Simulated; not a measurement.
**What DFT gives for LaPtSO**

```
Pt O S La
1.0
     3.96952   -0.00040    0.00531
    -0.00040    4.02234   -0.02629
     0.01186   -0.05867    8.57468
Pt O S La
2 2 2 2
Cartesian
  2.9752 0.9568 4.2991
  0.9200 3.0325 4.2784
  2.9943 0.9813 0.0281
  0.9926 3.0308 -0.0046
  1.0000 0.9467 5.9365
  2.9546 2.9648 2.6260
  1.0222 1.0055 1.1129
  3.0082 2.9550 7.3995
```

Single point with PBE, no spin polarisation. Cutoff 420 eV, PAW datasets, 5×5×2 (shifted by 0, 0.5, 0 steps) k mesh, gaussian filling (width 0.0255 eV).

(1) What do density and ELF say about some of the short contacts?

(2) Metal or insulator?

(3) What does the stress say?

(4) Is it stable against the elements?

(5) Where is the largest force?

(6) How is the charge shared?

Origin: a known structure type with other elements, at an estimated volume, so it need not be a known compound. Caveats: many states at the Fermi level without spin polarisation, so a magnetic state may lie lower; the k mesh is coarse if the cell is a metal; atoms or cell far from equilibrium; f levels without a U or exact exchange are poorly placed.

Results:

(1) O–La at 2.25 Å: least valence density 0.59 e/Å³ and ELF 0.26 there. Pt–S at 2.53 Å: least valence density 0.48 e/Å³ and ELF 0.37 there. Pt–Pt at 2.73 Å: least valence density 0.40 e/Å³ and ELF 0.31 there. Both are smooth PAW fields, read partly inside the augmentation spheres.

(2) It is a metal, with about 8.5 states/eV a cell as the mean within 0.25 eV of the Fermi level, mostly Pt d (54 %) and S p (35 %).

(3) The pressure is 6.8 GPa (compression positive), so with the atoms held at these fractions the cell would first expand; the forces are large, so a full relaxation may end otherwise. The principal stresses 5.4, 7.2, 7.7 GPa differ, so its shape would change too.

(4) -1.70 eV an atom against the elements' usual phases (free molecules for gases, crystals otherwise, with no correction for O₂ or N₂), so it is bound against them; other compounds may still compete. Relaxing would lower it.

(5) The largest is on La7: 2.90 eV/Å, components (-0.23, 0.09, 2.89). It makes 123° with the line to a nearest neighbour, O3 at 2.25 Å.

(6) Bader charges in e: La +1.95, Pt -0.01, S -0.66, O -1.28. In the mean La gives up most and O takes most.

Timing: the run behind this (8 atoms in its input) took 84 s of wall time on one thread (processor not recorded). The program was a development build.
